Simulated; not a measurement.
## Computed properties of GaN

```xyz
4
Lattice="2.9675 0.0000 0.0000 -1.4837 2.5699 0.0000 0.0000 0.0000 5.0327" Properties=species:S:1:pos:R:3 pbc="T T T"
Ga    0.0000    0.0000    0.0000
Ga    0.0000    0.0000    2.5164
N     0.0000    1.7133    1.2582
N     1.4837    0.8566    3.7746
```

Atom numbers follow the list: Ga1, Ga2, N3, N4.

The structure comes from a relaxation in the same program, started in the NiAs type, and has space group P6_3/mmc. Whether it is a known phase or the ground state wasn't checked.

Methods: DFT, r2SCAN, all-electron LAPW, scalar-relativistic; DFT, r2SCAN, PAW with the program's default frozen-core files, scalar-relativistic; DFT, r2SCAN, all-electron PAW with datasets made for the crystal, scalar-relativistic.

For LAPW: a Γ-centred 12×12×7 k mesh, Fermi–Dirac smearing of 0.08 eV, basis error target 0.5 meV/atom, no spin polarisation. PAW takes a cutoff of 500 eV at this cell (files made with PBE, cores remade for this functional). The crystal-made all-electron datasets (AE datasets) take a cutoff of 380 eV at this cell. The runs share mesh, smearing and spin set-up. Values come from LAPW unless marked.

* Pressure at this cell: 0.13 GPa
* Band gap: 1.91 eV, indirect from the line Γ–M (0.5, 0, 0) to K (0.333, 0.333, 0)
* Smallest direct gap on the path: 2.28 eV
* Löwdin charges (with 0.10 e of the cell spilling out of the atomic basis, so their sizes and signs hang on that basis): Ga1 0.89, N3 -0.83 e
* Bader charges (from the PAW run): Ga1 +1.71, N3 -1.71 e
* Field gradients Vzz (crystal-made datasets): Ga1 -1.36 (η = 0.00), N3 1.15 (η = 0.00) in 10²¹ V/m²
* Volume per atom: 9.59 Å³

Time and hardware: 3 timed runs behind this (inputs of 4 atoms) took 51 to 85 s of wall time each, on one thread of AMD EPYC 7R43 (Zen 3). Launch command: `dft run input.yaml --threads 1 --pin off --max-ram 3072MiB --backend cpu --events-out ev --progress --plain --runs-dir out`. The hosts were shared with other jobs. The program was a development build.
